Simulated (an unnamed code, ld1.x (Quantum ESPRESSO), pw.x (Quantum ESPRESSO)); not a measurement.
## From atom to crystal: RRKJ potential for Be

Be (Z = 4), norm-conserving RRKJ (Kleinman–Bylander form), made with ld1.x (Quantum ESPRESSO) 7.5 (PBEsol, scalar-relativistic). Core [He], reference 2s2 2p0. Waves: 2s (bound): rc 1.95 bohr; 2p (bound, empty): rc 3.55 bohr; 3d channel at -0.15 Ry: rc 3.65 bohr. Local part: the d channel. Core correction: none.

Atomic tests: cutoffs needed: 15 Ry and 21 Ry (the cutoffs (Ry, on a coarse ladder) from which the occupation-weighted sum of valence levels, in a spherical-Bessel basis at the reference potential, stays within 10 and 1 mRy of its value at 400 Ry); ghost test: no extra level below or beside the all-electron valence levels (s, p, d, f tested) (spherical-Bessel basis up to 400 Ry, 20 bohr box); largest excitation error: -110 meV (all-electron minus pseudo) for 2s0 2p1, out of 5 test configurations.

Crystal test: bcc Be in pw.x 7.5, no spin, 18³ k-points, Fermi–Dirac smearing 0.01 Ry, cutoffs 35/140 Ry. The reference is all-electron LAPW (unnamed code) with the same functional, mesh and smearing; V0 and B0 come from Birch–Murnaghan fits to the pressures at five volumes. Errors are pseudo minus all-electron; Δ is the rms difference of the E(V) curves that follow from these fits, minima aligned, over ±6 % about the mean V0. Mesh and smearing are coarse, so the numbers serve the comparison and aren't converged zero-temperature values; the lattice is a test structure that the element need not adopt.

```csv
V (Å³/atom),P all-electron (GPa),P pseudo (GPa)
7.360,6.91,-30.33
7.553,3.26,-30.66
7.747,0.00,-30.93
7.941,-2.92,-31.15
8.134,-5.53,-31.33
```

All-electron: a0 = 2.493 Å (V0 = 7.75 Å³/atom), B0 = 123.4 GPa.

Pseudopotential: mean pressure error (GPa): -31.22. The pressure does not cross zero within the volumes sampled, so no fit is given. The largest radius (3.65 bohr) exceeds half the bond length (2.04 bohr), so the spheres overlap, which is one possible source of error among others. This is a poor potential for the solid.

Task: At the middle volume, how do free energy and pressure move when the wave cutoff is lowered (ecutrho kept at four times it)?

Result:

```json
{"cutoff (Ry)": "16", "shift of F (meV/atom)": "+26.5", "shift of P (GPa)": "-1.62"}
{"cutoff (Ry)": "21", "shift of F (meV/atom)": "+5.4", "shift of P (GPa)": "-0.54"}
{"cutoff (Ry)": "28", "shift of F (meV/atom)": "+0.2", "shift of P (GPa)": "-0.04"}
```

The run at the middle volume (195 k-points, 5 iterations) took about 1.7 s on one core of a shared host (Neoverse-V1, 32 threads, 247 GiB, load 17).
